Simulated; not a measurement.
## La3InN (antiperovskite structure)

The computed numbers are results of PBE, scalar-relativistic (no spin polarisation) in a plane-wave PAW code at 420 eV, Γ-centred 6×6×6 mesh, 0.05 eV Gaussian smearing; PAW files: the program's generated set soft_2.

```
La In N
1.0
     5.14197    0.00000    0.00000
     0.00000    5.14197    0.00000
     0.00000    0.00000    5.14197
La In N
3 1 1
Direct
  0.00000 0.50000 0.50000
  0.50000 0.00000 0.50000
  0.50000 0.50000 0.00000
  0.00000 0.00000 0.00000
  0.50000 0.50000 0.50000
```

The start was a prototype's sites filled with these elements; the Crystallography Open Database holds the compound in this structure.

Cell and atoms are those of this level's equilibrium.

The cell has space group Pm-3m (read at 0.01 Å). In it the stress is 0.00, 0.00, 0.00, 0.00, 0.00, 0.00 GPa and the largest force component 0.000 eV/Å. Each change below starts from this cell, without further relaxation. Stress is in GPa, positive in compression, in the order xx, yy, zz, yz, xz, xy; energies are counted from the cell above and are free energies with the smearing's entropy, which match forces and stress in a metal.

**Question.** One atom was moved along a Cartesian axis, and these forces appeared. Which atom, and about how far?
```
atom  Fx (eV/Å)     Fy      Fz
 La1      0.000  0.000  -0.078
 La2      0.000  0.000  -0.434
 La3      0.000  0.000   0.278
 In4      0.000  0.000   0.090
  N5      0.000  0.000   0.144
```

**Answer.** Atom 2 (La) is moved by 0.12 Å along z; the energy changes by 26.1 meV per cell.

**Question.** What happens when atom 4 (In) is moved by 0.12 Å along x?

**Answer.** The energy changes by 17.2 meV per cell, and the force on it along the shift is -0.287 eV/Å (−F/u = 2.39 eV/Å²). Stress: 0.06, 0.07, 0.07, 0.00, 0.00, 0.00.
| atom | Fx (eV/Å) | Fy | Fz |
| --- | --- | --- | --- |
| La1 | 0.061 | 0.000 | 0.000 |
| La2 | 0.090 | 0.000 | 0.000 |
| La3 | 0.090 | 0.000 | 0.000 |
| In4 | -0.287 | 0.000 | 0.000 |
| N5 | 0.045 | 0.000 | 0.000 |
In a harmonic crystal the energy would rise by −½F·u = ½ × 2.39 × 0.12² eV = 17.2 meV, which matches.

**Question.** A single strain component, atoms carried along, gave the stress -0.95, -0.95, -3.35, 0.00, 0.00, 0.00. Which component, and about how large?

**Answer.** An engineering strain of 3 % in zz; the energy changes by 44.4 meV per cell.

**Question.** What stress follows from an engineering strain of -1 % in zz, atoms carried along?

**Answer.** 0.35, 0.35, 1.31, 0.00, 0.00, 0.00 GPa; the energy changes by 5.5 meV per cell.
The change of the stress over the strain gives a clamped-atom stiffness of about 131 GPa for this component, a secant value that lies under the elastic constant in tension and over it in compression, by several per cent for each per cent of strain.
In a harmonic crystal the energy would rise by V(½Cε² − σ₀ε), with σ₀ the stress of the unstrained cell, = 5.6 meV, which matches.

**Question.** All atoms and the cell are disturbed at random:
```xyz
5
Lattice="5.2230 0.0103 -0.0777 0.0103 5.0750 -0.0839 -0.0777 -0.0839 5.1978" Properties=species:S:1:pos:R:3 pbc="T T T"
La    0.1791    2.6171    2.1824
La    2.7106   -0.0709    2.3910
La    2.2648    2.6776    0.1464
In   -0.0281   -0.2007    0.1965
N     2.6069    2.4790    2.6380
```
Give the energy change, the stress and the forces.

**Answer.** 1493.5 meV per cell; stress 0.70, 3.33, 0.34, -0.43, 0.29, -1.42 GPa.
```tsv
atom	Fx (eV/Å)	Fy	Fz
La1	-1.217	-1.174	1.774
La2	0.008	0.862	1.508
La3	1.349	-1.118	-1.985
In4	-0.252	1.145	-1.012
N5	0.113	0.285	-0.286
```

**Question.** All atoms and the cell are disturbed at random:
```
CELL_PARAMETERS angstrom
5.18991 -0.06007 0.04909
-0.06007 5.03696 0.03662
0.04909 0.03662 5.16223
ATOMIC_POSITIONS crystal
La 0.00326 0.49949 0.50109
La 0.49658 0.00399 0.50902
La 0.50074 0.50746 0.99480
In 0.00265 0.99081 0.99488
N 0.49676 0.49825 0.50022
```
Give the energy change, the stress and the forces.

**Answer.** 61.4 meV per cell; stress -0.45, 2.35, -0.05, -0.55, -0.71, 0.89 GPa.
```tsv
atom	Fx (eV/Å)	Fy	Fz
La1	-0.138	-0.018	-0.126
La2	0.103	-0.103	-0.253
La3	0.005	-0.139	0.279
In4	-0.033	0.147	0.088
N5	0.063	0.114	0.012
```

For elements this heavy, spin–orbit coupling would shift levels and gaps; it isn't included here. The cell is a metal with an odd number of electrons, and spin polarisation wasn't tried.

The indium site is softer than the lanthanum site: for the same displacement, In meets a smaller restoring force than La does, even though La moves across its La–N axis and barely stretches those short bonds. This fits indium's place in a roomy twelve-fold lanthanum cage, while La is also tied into the nitrogen-centred octahedra.

The forces on the neighbours say more. When La2 moves, La3 is dragged along with 0.278 eV/Å but In with only 0.090 eV/Å, although both lie at the same distance and the same angle to the shift. La1, lying at right angles to the shift, is pushed slightly the other way. This pattern suggests repulsion between like-charged La ions, partly offset between La and anion-like In, though coupling through nitrogen or La 5d states may contribute.

Under uniaxial strain the axial stress far exceeds the lateral one, as expected with straight La–N–La chains along the cube axes. The positive energy changes don't establish dynamical stability, since octahedral tilts that enlarge the cell cannot appear here.

Timing: 7 timed runs behind this (PBE single point; inputs of 5 atoms) took 3.5 to 18 s of wall time each (median 13 s), on 4 threads of Intel Xeon Platinum 8259CL (Skylake/Cascade Lake). Launch command: `dft run input.yaml --threads 4 --pin off --max-ram 8192MiB --backend cpu --events-out ev --progress --plain --runs-dir out`. The hosts were shared, so the times are rough. The program was a development build.
